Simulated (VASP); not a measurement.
**BaO in VASP: one cell, several levels of theory**

Aim: gap, levels, forces and stress of rocksalt BaO, under -2.0 % equal strain in all directions at fixed geometry. Runs: PBE, r2SCAN.

The runs shown are made with VASP 6.6.1. PAW datasets, plane waves. No spin polarisation and no zero-point or thermal motion.

## 1. The cell

The cell comes from an earlier relaxation with r2SCAN in another program.

Space group Fm-3m (No. 225), cubic; a = 5.433 Å in the conventional setting, 20.05 Å³ an atom. Near Ba stand 6 O at 2.72 Å; near O stand 6 Ba at 2.72 Å.

Structure file:

```
CELL_PARAMETERS angstrom
0.00000 2.71650 2.71650
2.71650 0.00000 2.71650
2.71650 2.71650 0.00000
ATOMIC_POSITIONS crystal
Ba 0.00000 0.00000 0.00000
O 0.50000 0.50000 0.50000
```

## 2. PBE

INCAR reads:

```
ENCUT = 520.000000
SIGMA = 0.020000
EDIFF = 1.00e-07
GGA = PE
PREC = Accurate
IBRION = -1
ISIF = 2
ISMEAR = -1
NBANDS = 15
NELM = 120
NSW = 0
LASPH = .TRUE.
LCHARG = .FALSE.
LWAVE = .FALSE.
LREAL = .FALSE.
```

KPOINTS reads:

```
KPOINTS created by Atomic Simulation Environment
0
Gamma
8 8 8
0 0 0
```

KPOINTS_OPT reads:

```
special points
7
Reciprocal
0.0000000000 0.0000000000 0.0000000000 1
0.5000000000 0.0000000000 0.5000000000 1
0.6250000000 0.2500000000 0.6250000000 1
0.3750000000 0.3750000000 0.7500000000 1
0.5000000000 0.5000000000 0.5000000000 1
0.5000000000 0.2500000000 0.7500000000 1
0.0000000000 0.5000000000 0.5000000000 1
```

POSCAR reads:

```
Ba O
 1.0000000000000000
     0.0000000000000000    2.7165038293000001    2.7165038293000001
     2.7165038293000001    0.0000000000000000    2.7165038293000001
     2.7165038293000001    2.7165038293000001    0.0000000000000000
 Ba  O
   1   1
Cartesian
  0.0000000000000000  0.0000000000000000  0.0000000000000000
  2.7165038292999997  2.7165038292999997  2.7165038292999997
```

The run uses the recommended PBE PAW datasets (16 valence electrons a neutral cell).

Command:

```console
$ mpirun -np 1 vasp_std
```

Standard output, without the iteration lines:

```text
POSCAR found type information on POSCAR BaO
 POSCAR found :  2 types and       2 ions
 LDA part: xc-table for (Slater+PW92), standard interpolation
 POSCAR, INCAR and KPOINTS ok, starting setup
 FFT: planning ... GRIDC
 FFT: planning ... GRID_SOFT
 FFT: planning ... GRID
 WAVECAR not read
 entering main loop
 Start KPOINTS_OPT (optional k-point list driver)
k-point batch [1-7\7]
```

OSZICAR:

```text
N       E                     dE             d eps       ncg     rms          rms(c)
DAV:   1     0.813073719226E+02    0.81307E+02   -0.77463E+03   870   0.985E+02
DAV:   2    -0.103882843715E+02   -0.91696E+02   -0.81768E+02  1225   0.206E+02
DAV:   3    -0.143152092440E+02   -0.39269E+01   -0.38871E+01  1056   0.424E+01
DAV:   4    -0.143583514653E+02   -0.43142E-01   -0.43120E-01  1081   0.469E+00
DAV:   5    -0.143591452818E+02   -0.79382E-03   -0.79381E-03  1011   0.539E-01    0.987E+00
DAV:   6    -0.119324381631E+02    0.24267E+01   -0.85217E+00   919   0.228E+01    0.639E+00
DAV:   7    -0.117295307252E+02    0.20291E+00   -0.57136E-01  1004   0.608E+00    0.243E+00
DAV:   8    -0.117054235563E+02    0.24107E-01   -0.92379E-02  1073   0.309E+00    0.520E-01
DAV:   9    -0.117062438380E+02   -0.82028E-03   -0.82973E-03  1003   0.866E-01    0.156E-01
DAV:  10    -0.117073586481E+02   -0.11148E-02   -0.22809E-03   940   0.377E-01    0.457E-02
DAV:  11    -0.117073391218E+02    0.19526E-04   -0.16247E-04  1052   0.114E-01    0.226E-02
DAV:  12    -0.117073455436E+02   -0.64217E-05   -0.22821E-05   947   0.435E-02    0.385E-03
DAV:  13    -0.117073454588E+02    0.84730E-07   -0.13719E-06  1129   0.102E-02    0.164E-03
DAV:  14    -0.117073455725E+02   -0.11363E-06   -0.42041E-07   968   0.579E-03    0.791E-04
DAV:  15    -0.117073455721E+02    0.40791E-09   -0.33930E-08   561   0.156E-03
   1 F= -.11707346E+02 E0= -.11707346E+02  d E =-.540593E-11
       N       E                     dE             ncg
DAV:   1     0.239036254550E+03   -0.38593E+04      210
DAV:   2    -0.327473429338E+03   -0.56651E+03      301
DAV:   3    -0.350523007369E+03   -0.23050E+02      276
DAV:   4    -0.350691038711E+03   -0.16803E+00      273
DAV:   5    -0.350693826183E+03   -0.27875E-02      246
DAV:   6    -0.350693856855E+03   -0.30672E-04      260
DAV:   7    -0.350693857205E+03   -0.35056E-06      244
DAV:   8    -0.350693857213E+03   -0.72166E-08      203
```

The lines after F= are the extra pass for the points of KPOINTS_OPT, at fixed density; their E is not a total energy.

OUTCAR, selected sections:

```text
k-points           NKPTS =     29   k-points in BZ     NKDIM =     29   number of bands    NBANDS=     15

   NELECT =      16.0000    total number of electrons

   dimension x,y,z NGX =    30 NGY =   30 NGZ =   30
   dimension x,y,z NGXF=    60 NGYF=   60 NGZF=   60

  energy-cutoff  :      520.00
  volume of cell :       40.09
      direct lattice vectors                 reciprocal lattice vectors
     0.000000000  2.716503829  2.716503829    -0.184060112  0.184060112  0.184060112
     2.716503829  0.000000000  2.716503829     0.184060112 -0.184060112  0.184060112
     2.716503829  2.716503829  0.000000000     0.184060112  0.184060112 -0.184060112

 k-points in reciprocal lattice and weights: KPOINTS created by Atomic Simulation Env
   0.00000000  0.00000000  0.00000000       0.002
   0.12500000  0.00000000  0.00000000       0.016
   0.25000000  0.00000000  0.00000000       0.016
   0.37500000  0.00000000  0.00000000       0.016
   0.50000000  0.00000000  0.00000000       0.008
   0.12500000  0.12500000  0.00000000       0.012
   0.25000000  0.12500000  0.00000000       0.047
   0.37500000  0.12500000  0.00000000       0.047
[... 21 more k-points ...]

 E-fermi :   2.7231

 k-point     1 :       0.0000    0.0000    0.0000
  band No.  band energies     occupation
      1     -23.6401      2.00000
      2     -12.8941      2.00000
      3      -8.0252      2.00000
      4      -8.0252      2.00000
      5      -8.0252      2.00000
      6       1.8018      2.00000
      7       1.8018      2.00000
      8       1.8018      2.00000
      9       6.0969      0.00000
     10       6.9357      0.00000
     11       6.9357      0.00000
     12       6.9357      0.00000
     13       9.3521      0.00000
     14       9.3521      0.00000
     15      12.3016      0.00000

 k-point     2 :       0.1250    0.0000    0.0000
  band No.  band energies     occupation
      1     -23.5942      2.00000
      2     -13.0236      2.00000
      3      -8.0640      2.00000
      4      -8.0455      2.00000
      5      -8.0455      2.00000
      6       1.4543      2.00000
      7       1.5783      2.00000
      8       1.5783      2.00000
      9       6.6831      0.00000
     10       6.8917      0.00000
     11       7.2454      0.00000
     12       7.2454      0.00000
     13       9.7922      0.00000
     14       9.7922      0.00000
     15      13.3195      0.00000

 k-point     3 :       0.2500    0.0000    0.0000
  band No.  band energies     occupation
      1     -23.4801      2.00000
      2     -13.3376      2.00000
      3      -8.1505      2.00000
      4      -8.0931      2.00000
      5      -8.0931      2.00000
      6       0.7958      2.00000
      7       1.1055      2.00000
      8       1.1055      2.00000
      9       6.7388      0.00000
     10       8.0862      0.00000
     11       8.0862      0.00000
     12       8.4123      0.00000
     13      10.8749      0.00000
     14      10.8749      0.00000
     15      15.5363      0.00000

 k-point     4 :       0.3750    0.0000    0.0000
  band No.  band energies     occupation
      1     -23.3606      2.00000
      2     -13.6530      2.00000
      3      -8.2276      2.00000
      4      -8.1389      2.00000
      5      -8.1389      2.00000
      6       0.2632      2.00000
      7       0.6993      2.00000
      8       0.6993      2.00000
      9       7.0549      0.00000
     10       9.1142      0.00000
     11       9.1142      0.00000
     12      10.0761      0.00000
     13      12.2246      0.00000
     14      12.2246      0.00000
     15      16.6346      0.00000

 k-point     5 :       0.5000    0.0000    0.0000
  band No.  band energies     occupation
      1     -23.3095      2.00000
      2     -13.7840      2.00000
      3      -8.2570      2.00000
      4      -8.1574      2.00000
      5      -8.1574      2.00000
      6       0.0646      2.00000
      7       0.5455      2.00000
      8       0.5455      2.00000
      9       7.2779      0.00000
     10       9.6173      0.00000
     11       9.6173      0.00000
     12      10.8007      0.00000
     13      13.2258      0.00000
     14      13.2258      0.00000
     15      16.0263      0.00000

[... the tables of k-points 6 to 29 left out ...]

  Total        2.1202695      2.1202695      2.1202695      0.0000000     -0.0000000      0.0000000
  in kB       84.7306804     84.7306804     84.7306804      0.0000000     -0.0000000      0.0000000
  external PRESSURE =      84.7306804 kB  Pullay stress =       0.0000000 kB

 POSITION                                       TOTAL-FORCE (eV/Angst)
 -----------------------------------------------------------------------------------
      0.00000      0.00000      0.00000        -0.000000     -0.000000     -0.000000
      2.71650      2.71650      2.71650         0.000000      0.000000      0.000000
 -----------------------------------------------------------------------------------
    total drift:                                0.000000      0.000000      0.000000

  FREE ENERGIE OF THE ION-ELECTRON SYSTEM (eV)
  ---------------------------------------------------
  free  energy   TOTEN  =       -11.7073455721 eV

  energy  without entropy=      -11.7073455721  energy(sigma->0) =      -11.70734557
```

Run time: 27 s. Hardware: 1 MPI rank of Intel Xeon Platinum 8488C, shared host; peak memory 0.18 GiB.

The levels at the points of KPOINTS_OPT are read from vasprun.xml.

Band energies at the special points (eV, zero at the top of v, the last band that the electrons fill by count):

```
point    v−1      v     c   c+1
    Γ  -0.51  -0.51  3.79  4.63
    X  -0.25   0.00  1.76  6.19
    U  -0.91  -0.17  3.31  6.69
    K  -0.91  -0.17  3.31  6.69
    L  -1.76  -1.76  4.97  7.31
    W  -0.25  -0.25  4.58  4.58
```

The PBE gap is 1.76 eV, direct at X. The pressure is 8.47 GPa; the forces vanish within 0.01 eV/Å.

## 3. Single point with r2SCAN

INCAR reads:

```
ENCUT = 520.000000
SIGMA = 0.010000
EDIFF = 1.00e-07
ALGO = Normal
METAGGA = R2SCAN
PREC = Accurate
IBRION = -1
ISIF = 2
ISMEAR = 0
NBANDS = 15
NELM = 120
NSW = 0
LASPH = .TRUE.
LCHARG = .FALSE.
LWAVE = .FALSE.
LREAL = .FALSE.
```

KPOINTS is that of step 2.

KPOINTS_OPT is that of step 2.

POSCAR is that of step 2.

Command:

```console
$ mpirun -np 1 vasp_std
```

Standard output, without the iteration lines:

```text
POSCAR found type information on POSCAR BaO
 POSCAR found :  2 types and       2 ions
 -----------------------------------------------------------------------------
|                                                                             |
|                                                                             |
|     You enforced a specific xc type in the INCAR file but a different       |
|     I HOPE YOU KNOW WHAT YOU ARE DOING!                                     |
|                                                                             |
 -----------------------------------------------------------------------------

 LDA part: xc-table for (None), standard interpolation
 POSCAR, INCAR and KPOINTS ok, starting setup
 FFT: planning ... GRIDC
 FFT: planning ... GRID_SOFT
 FFT: planning ... GRID
 WAVECAR not read
 entering main loop
 Start KPOINTS_OPT (optional k-point list driver)
k-point batch [1-7\7]
```

OSZICAR:

```text
N       E                     dE             d eps       ncg     rms          rms(c)
DAV:   1     0.528182207053E+02    0.52818E+02   -0.79658E+03   870   0.102E+03
DAV:   2    -0.411623144851E+02   -0.93981E+02   -0.83865E+02  1226   0.211E+02
DAV:   3    -0.452509170781E+02   -0.40886E+01   -0.40474E+01  1077   0.436E+01
DAV:   4    -0.452965795801E+02   -0.45663E-01   -0.45645E-01  1039   0.492E+00
DAV:   5    -0.452973069840E+02   -0.72740E-03   -0.72740E-03  1075   0.516E-01    0.933E+00
DAV:   6    -0.376180126045E+02    0.76793E+01   -0.53474E+00  1010   0.203E+01    0.433E+00
DAV:   7    -0.377548383482E+02   -0.13683E+00   -0.22782E-01   961   0.408E+00    0.242E+00
DAV:   8    -0.377554001945E+02   -0.56185E-03   -0.12007E-01   891   0.342E+00    0.508E-01
DAV:   9    -0.377531954103E+02    0.22048E-02   -0.23593E-02  1129   0.118E+00    0.257E-01
DAV:  10    -0.377544206729E+02   -0.12253E-02   -0.10488E-02   898   0.912E-01    0.296E-01
DAV:  11    -0.377525286779E+02    0.18920E-02   -0.41659E-03   940   0.505E-01    0.119E-02
DAV:  12    -0.377525227144E+02    0.59636E-05   -0.17278E-04   948   0.119E-01    0.325E-02
DAV:  13    -0.377525107829E+02    0.11931E-04   -0.68410E-06  1059   0.268E-02    0.113E-02
DAV:  14    -0.377525083780E+02    0.24050E-05   -0.12154E-05   968   0.265E-02    0.632E-03
DAV:  15    -0.377525085676E+02   -0.18963E-06   -0.69376E-07   968   0.731E-03    0.465E-03
DAV:  16    -0.377525085873E+02   -0.19681E-07   -0.44140E-08   492   0.167E-03
   1 F= -.37752509E+02 E0= -.37752509E+02  d E =-.276190E-14
       N       E                     dE             ncg
DAV:   1     0.197513362676E+03   -0.39008E+04      210
DAV:   2    -0.391138792443E+03   -0.58865E+03      301
DAV:   3    -0.414387134439E+03   -0.23248E+02      276
DAV:   4    -0.414549969978E+03   -0.16284E+00      266
DAV:   5    -0.414552612874E+03   -0.26429E-02      246
DAV:   6    -0.414552641829E+03   -0.28954E-04      260
DAV:   7    -0.414552642181E+03   -0.35258E-06      243
DAV:   8    -0.414552642188E+03   -0.73455E-08      189
```

From OUTCAR:

```text
k-points           NKPTS =     29   k-points in BZ     NKDIM =     29   number of bands    NBANDS=     15

   NELECT =      16.0000    total number of electrons

   dimension x,y,z NGX =    30 NGY =   30 NGZ =   30
   dimension x,y,z NGXF=    60 NGYF=   60 NGZF=   60

  energy-cutoff  :      520.00
  volume of cell :       40.09
      direct lattice vectors                 reciprocal lattice vectors
     0.000000000  2.716503829  2.716503829    -0.184060112  0.184060112  0.184060112
     2.716503829  0.000000000  2.716503829     0.184060112 -0.184060112  0.184060112
     2.716503829  2.716503829  0.000000000     0.184060112  0.184060112 -0.184060112

 k-points in reciprocal lattice and weights: KPOINTS created by Atomic Simulation Env
   0.00000000  0.00000000  0.00000000       0.002
   0.12500000  0.00000000  0.00000000       0.016
   0.25000000  0.00000000  0.00000000       0.016
   0.37500000  0.00000000  0.00000000       0.016
   0.50000000  0.00000000  0.00000000       0.008
   0.12500000  0.12500000  0.00000000       0.012
   0.25000000  0.12500000  0.00000000       0.047
   0.37500000  0.12500000  0.00000000       0.047
[... 21 more k-points ...]

 E-fermi :   2.1366

 k-point     1 :       0.0000    0.0000    0.0000
  band No.  band energies     occupation
      1     -24.6296      2.00000
      2     -14.0828      2.00000
      3      -8.5790      2.00000
      4      -8.5790      2.00000
      5      -8.5790      2.00000
      6       1.5452      2.00000
      7       1.5452      2.00000
      8       1.5452      2.00000
      9       6.4811      0.00000
     10       7.1546      0.00000
     11       7.1546      0.00000
     12       7.1546      0.00000
     13       9.7493      0.00000
     14       9.7493      0.00000
     15      12.5008      0.00000

 k-point     2 :       0.1250    0.0000    0.0000
  band No.  band energies     occupation
      1     -24.5813      2.00000
      2     -14.2066      2.00000
      3      -8.6262      2.00000
      4      -8.5985      2.00000
      5      -8.5985      2.00000
      6       1.2195      2.00000
      7       1.3251      2.00000
      8       1.3251      2.00000
      9       6.9342      0.00000
     10       7.2138      0.00000
     11       7.4710      0.00000
     12       7.4710      0.00000
     13      10.1969      0.00000
     14      10.1969      0.00000
     15      13.5580      0.00000

 k-point     3 :       0.2500    0.0000    0.0000
  band No.  band energies     occupation
      1     -24.4611      2.00000
      2     -14.5081      2.00000
      3      -8.7323      2.00000
      4      -8.6442      2.00000
      5      -8.6442      2.00000
      6       0.5837      2.00000
      7       0.8551      2.00000
      8       0.8551      2.00000
      9       6.9111      0.00000
     10       8.3307      0.00000
     11       8.3307      0.00000
     12       8.7929      0.00000
     13      11.3051      0.00000
     14      11.3051      0.00000
     15      15.8598      0.00000

 k-point     4 :       0.3750    0.0000    0.0000
  band No.  band energies     occupation
      1     -24.3350      2.00000
      2     -14.8134      2.00000
      3      -8.8280      2.00000
      4      -8.6882      2.00000
      5      -8.6882      2.00000
      6       0.0605      2.00000
      7       0.4479      2.00000
      8       0.4479      2.00000
      9       7.2212      0.00000
     10       9.3851      0.00000
     11       9.3851      0.00000
     12      10.4377      0.00000
     13      12.6844      0.00000
     14      12.6844      0.00000
     15      17.1679      0.00000

 k-point     5 :       0.5000    0.0000    0.0000
  band No.  band energies     occupation
      1     -24.2809      2.00000
      2     -14.9410      2.00000
      3      -8.8648      2.00000
      4      -8.7059      2.00000
      5      -8.7059      2.00000
      6      -0.1357      2.00000
      7       0.2930      2.00000
      8       0.2930      2.00000
      9       7.4487      0.00000
     10       9.9045      0.00000
     11       9.9045      0.00000
     12      11.1137      0.00000
     13      13.6870      0.00000
     14      13.6870      0.00000
     15      16.6309      0.00000

[... the tables of k-points 6 to 29 left out ...]

  Total        1.8545059      1.8545059      1.8545059      0.0000000      0.0000000      0.0000000
  in kB       74.1101769     74.1101769     74.1101769      0.0000000      0.0000000      0.0000000
  external PRESSURE =      74.1101769 kB  Pullay stress =       0.0000000 kB

 POSITION                                       TOTAL-FORCE (eV/Angst)
 -----------------------------------------------------------------------------------
      0.00000      0.00000      0.00000         0.000000      0.000000     -0.000000
      2.71650      2.71650      2.71650        -0.000000     -0.000000      0.000000
 -----------------------------------------------------------------------------------
    total drift:                                0.000000      0.000000      0.000000

  FREE ENERGIE OF THE ION-ELECTRON SYSTEM (eV)
  ---------------------------------------------------
  free  energy   TOTEN  =       -37.7525085873 eV

  energy  without entropy=      -37.7525085873  energy(sigma->0) =      -37.75250859
```

Run time: 90 s. Hardware: 1 MPI rank of Intel Xeon Platinum 8488C, shared host; peak memory 0.17 GiB.

The levels at the points of KPOINTS_OPT are read from vasprun.xml.

Levels at the named points, in eV from the top of band v (v: the last filled band by count, c: the next):

```
point    v−1      v     c   c+1
    Γ  -0.54  -0.54  4.39  5.07
    X  -0.27   0.00  2.09  6.80
    U  -0.94  -0.18  3.66  7.14
    K  -0.94  -0.18  3.66  7.14
    L  -1.80  -1.80  5.36  7.82
    W  -0.26  -0.26  4.97  4.97
```

r2SCAN gives a direct gap of 2.09 eV at (0.50, 0.50, 0.00). Pressure: 7.41 GPa; the forces vanish within 0.01 eV/Å.

## 4. What came out

```
 level  gap (eV)  pressure (GPa)
   PBE      1.76            8.47
r2SCAN      2.09            7.41
```

What this shows: The gap spans 1.76 eV (PBE) to 2.09 eV (r2SCAN). Spin-orbit coupling is left out, though the cell holds Ba (Z = 56). The pressure is highest with PBE (8.5 GPa) and lowest with r2SCAN (7.4 GPa), which orders the cells that they would relax to.
